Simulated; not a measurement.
SrTe in the CsCl-type structure, relaxed with r2SCAN, was run in a plane-wave code under altered settings. All numbers are computed, without spin polarisation but where a row says otherwise.

```
Sr Te
1.0
     4.07897    0.00000    0.00000
     0.00000    4.07897    0.00000
     0.00000    0.00000    4.07897
Sr Te
1 1
Direct
  0.00000 0.00000 0.00000
  0.50000 0.50000 0.50000
```

The base run's other keys:
```yaml
kpoints:
  mp_grid: { grid: [4, 4, 4] }
hamiltonian:
  xc: hse06
scf:
  occupations: { method: fixed }
  n_extra_bands: 4
```

It takes 15 iterations with 1357 plane waves at 420 eV and 10 k points, and leaves a mean stress of -0.09 GPa. The gap over this mesh is 1.082 eV. It ran on 4 threads of Arm Neoverse N1 (shared host).

Outcomes, with energy and stress as changes against the base:
```csv
setting,outcome,ΔF (meV/atom),Δ mean stress (GPa),gap on the mesh (eV),iterations,wall time
"PBE hybrid, exx coeff 0.35, unscreened",converged,–,-0.2,2.268,15,13 s
"PBE hybrid, exx coeff 0.35, omega 0.1 1/Å",converged,–,-0.3,1.750,14,13 s
hamiltonian.xc: cam_b3lyp,converged,–,+0.7,3.672,15,16 s
"kpoints.mp_grid.grid: [3, 3, 3]",converged,+65,+0.4,2.112,14,6.8 s
```
A dash marks a value that wasn't obtained or can't be compared. Stress is positive in compression. The base took 13 s.

- PBE hybrid, exx coeff 0.35, unscreened. That is 35 % exact exchange, at all ranges, against HSE06's 25 % screened at 0.208 1/Å. The mean stress moves by -0.2 GPa and the gap on the mesh by +1.186 eV (to 2.268). Totals of different functionals aren't comparable.
- PBE hybrid, exx coeff 0.35, omega 0.1 1/Å. That is 35 % exact exchange, screened with ω = 0.1 1/Å, against HSE06's 25 % screened at 0.208 1/Å. The mean stress moves by -0.3 GPa and the gap on the mesh by +0.668 eV (to 1.750). Totals of different functionals aren't comparable. The program warns that on this mesh the truncation of the exchange isn't bounded, so part of the change can be an error of the mesh.
- hamiltonian.xc: cam_b3lyp. The mean stress moves by +0.7 GPa and the gap on the mesh by +2.590 eV (to 3.672). It's another functional on the same cell, so totals aren't comparable.
- kpoints.mp_grid.grid: [3, 3, 3]. The free energy moves by +65 meV an atom, the mean stress by +0.4 GPa and the gap on the mesh by +1.030 eV (to 2.112). The gap changes mostly because other points are sampled; a mesh that misses a band edge overestimates it. The mesh is too coarse.

Spin-orbit coupling is left out, which matters wherever the heavy atoms make up the band edges.

The program warns that its thresholds are loose for a hybrid's stress.

The meshes of the hybrids are coarse, so their gaps aren't converged to the digits shown.
